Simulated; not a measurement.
Level of theory: DFT, r²SCAN, scalar-relativistic, no spin polarisation; plane waves to 500 eV with PAW datasets, Γ-centred 10×10×10 mesh, 0.05 eV Gaussian smearing. The datasets are the program's generated set soft_2.

A compound XS has these computed properties.

```yaml
Space_group: Fm-3m (No. 225)
Conventional_cell: a = 5.722 Å, b = 5.722 Å, c = 5.722 Å, α = 90.00°, β = 90.00°, γ = 90.00°
Volume: 23.41 Å³/atom
Band_gap: zero (metallic)
Density_of_states_at_the_Fermi_level: 0.64 states/(eV·atom)
Bader_charges: X 1.74; S -1.74 e
f_electrons_orthogonalised_atomic_orbitals: X 0.70
Formation_energy_from_the_elements_0_K_uncorrected: -2.04 eV/atom
Bulk_modulus_Birch–Murnaghan: 123 GPa
Pressure_derivative_B0′: 4.6
```

Sites: X on 4b, S on 4a.

**Question.** Which element is X?
A. Th
B. Pa
C. Ac
D. Ra

**Answer.** A. X is Th, so the compound is ThS.

The start was a prototype's sites filled with these elements; the Crystallography Open Database holds the compound in this structure.

Scalar-relativistic only: spin–orbit splittings of the heavy atoms' levels are missing.

Cost: 6 of the runs behind this (r2SCAN single point; inputs of 2 atoms) needed 2.3 to 11 s of wall time each (median 2.5 s), on 2 threads (processor not recorded). Launch command: `dft run input.yaml --threads 2 --pin off --max-ram 2662MiB --backend cpu --events-out ev --progress --plain --runs-dir out`. The program was a development build.
